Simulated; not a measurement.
## Bi, simple cubic: geometry optimisation

Level of theory: DFT, BLYP, plane waves (420 eV) with PAW, scalar-relativistic. (PAW data from PBE, frozen cores regenerated.)

k-point mesh 10×10×10, Fermi-Dirac smearing 0.1 eV, no spin polarisation. Cell and atoms relax.

Starting structure:

```
Bi
1.0
     3.25218    0.00000    0.00000
     0.00000    3.25218    0.00000
     0.00000    0.00000    3.25218
Bi
1
Direct
  0.00000 0.00000 0.00000
```

The pressure at the start is 4.5 GPa. By how much does the volume change?

From 34.40 to 37.88 Å³ per atom, 10.1 %. The final cell has a = 3.358 Å.

How much energy does the relaxation gain?

44.3 meV per atom.

Path of the relaxation (the plane waves are chosen anew near the end, which can shift the energy a little):

| step | E − E(final) (meV/atom) | V (Å³/atom) | P (GPa) | max force (eV/Å) |
| --- | --- | --- | --- | --- |
| 0 | 44.28 | 34.397 | 4.47 | 0.000 |
| 1 | 3.17 | 38.768 | -0.81 | 0.000 |
| 2 | 0.79 | 38.028 | -0.14 | 0.000 |
| 3 | 0.70 | 37.878 | 0.01 | 0.000 |
| 4 | 0.00 | 37.878 | 0.00 | 0.000 |

The BLYP relaxation behind this took 3.3 s (wall time) on 2 threads of Arm Neoverse V1. The host was shared, and the program was a development build.
